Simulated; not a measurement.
## La3YO2: a bulk modulus from differences

The cell was found from a structure generator's guess, not taken from experiment.

All numbers below come from DFT PBE, scalar-relativistic, plane waves, PAW. Cutoff 420 eV, Γ-centred 6×6×6 mesh (6-atom cell), Gaussian smearing of 0.10 eV, no spin polarisation.

```xyz
6
Lattice="3.9106 2.2578 3.1050 -3.9106 2.2578 3.1050 0.0000 -4.5155 3.1050" Properties=species:S:1:pos:R:3 pbc="T T T"
La    0.0000   -2.2578    1.5525
La    1.9553    1.1289    1.5525
La   -1.9553    1.1289    1.5525
Y     0.0000    0.0000    4.6575
O     0.0000    0.0000    6.8894
O     0.0000    0.0000    2.4257
```

The cell was set to several volumes, with shape and atoms relaxed at each where symmetry leaves them free. Pressure is positive in compression, and energies count from the lowest row. No row has a gap on its mesh.

```
row  V (Å³/atom)  P (GPa)  ΔE (meV/atom)
  1       24.125    10.07           92.9
  2       24.947        ?              ?
  3       25.770     4.29           20.9
  4       26.592     2.00            5.0
  5       27.415     0.02            0.0
  6       28.237    -1.70            4.4
  7       29.060    -3.18           17.0
  8       30.156    -4.84           44.6
```

Task: Find B = −V·ΔP/ΔV from rows 4 and 6 and from rows 1 and 3, and from the two its slope B′ and its value B0 at zero pressure.

Result: Rows 4 and 6 give −(26.592 + 28.237)/2 × (-1.70 − (2.00))/(28.237 − 26.592) = 61.7 GPa at a mean pressure of 0.15 GPa. Rows 1 and 3 give −(24.125 + 25.770)/2 × (4.29 − (10.07))/(25.770 − 24.125) = 87.7 GPa at a mean pressure of 7.18 GPa. So B′ = (87.7 − 61.7)/(7.18 − (0.15)) = 3.70 and B0 = 61.7 − 3.70 × (0.15) = 61.1 GPa. A third-order Birch–Murnaghan fit to all the energies gives B0 = 61.1 GPa and B′ = 3.9.

Task: Estimate the pressure and energy of row 2.

Result: From row 5, V0 = 27.415 × (1 + (0.02)/61.1) = 27.424 Å³/atom. Murnaghan's form P = (B0/B′)·[(V0/V)^B′ − 1] gives (61.1/3.70) × [(27.424/24.947)^3.70 − 1] = 6.93 GPa; the computed pressure is 6.96 GPa, so the estimate is off by -0.03 GPa. The work of compression from row 3, with the mean of the two pressures, gives ΔE = 20.9 + (6.93 + 4.29)/2 × (25.770 − 24.947)/160.2 × 1000 = 49.7 meV/atom (1 eV/Å³ = 160.2 GPa); the computed value is 49.5 meV/atom.

All volumes keep the k mesh of the relaxed cell. A later test with randomly moved atoms came back to the same energy, though modes that don't fit the test's cell weren't probed.

Wall times with 6 atoms in the input, where recorded: PBE fixed-volume relaxation (7 runs), 12 to 21 s each; PBE cell relaxation (2 runs), 9.6 to 18 s each. They ran on one thread of AMD EPYC 9R45 (Zen 5). Launch command: `dft run input.yaml --threads 1 --pin off --max-ram 2560MiB --backend cpu --events-out ev --progress --plain --runs-dir out`. Each time covers all that its run computed. The hosts were shared with other jobs. The program was a development build.
